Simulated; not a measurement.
V2O5 (P-62m) at 2 levels of theory

One geometry, relaxed with PBE; plane waves with PAW potentials, scalar-relativistic. No spin polarisation. +U rows take U_eff V 3.25 eV on the d shells. Gaps are the least over mesh and band path; pressure is positive in compression.

```xyz
7
Lattice="6.0678 0.0000 0.0000 -3.0339 5.2549 0.0000 0.0000 0.0000 3.6544" Properties=species:S:1:pos:R:3 pbc="T T T"
V     0.0000    3.5033    1.8272
V     3.0339    1.7516    1.8272
O     0.0000    3.5033    0.0000
O    -1.6817    2.9128    1.8272
O     1.3522    2.3422    1.8272
O     3.3634    0.0000    1.8272
O     3.0339    1.7516    0.0000
```

| level | cutoff (eV) | k mesh | gap (eV) | pressure (GPa) |
| --- | --- | --- | --- | --- |
| PBE | 420 | 6×6×10 | 0.19 | 0.0 |

What comes out on the same cell with PBE+U?

```
level  cutoff (eV)  k mesh  gap (eV)  pressure (GPa)
PBE+U          420  6×6×10      0.31             0.5
```

Another cell of V2O5 relaxed alike, in Imm2, lies 165 meV/atom lower, so this cell isn't the stable form at this level.

The structure comes from a generated guess; another structure or a mixture of phases may lie lower.

Wall time of the runs with 7 atoms in the input, where recorded: PBE cell relaxation (2 runs), 44 s to 3.2 min each; PBE single point, 2.7 min; PBE+U single point, 2.9 min. They ran on one thread of AMD EPYC 9R45 (Zen 5) or Arm Neoverse V1. The times give a sense of scale, and aren't a controlled comparison. The hosts were shared, and the program was a development build.
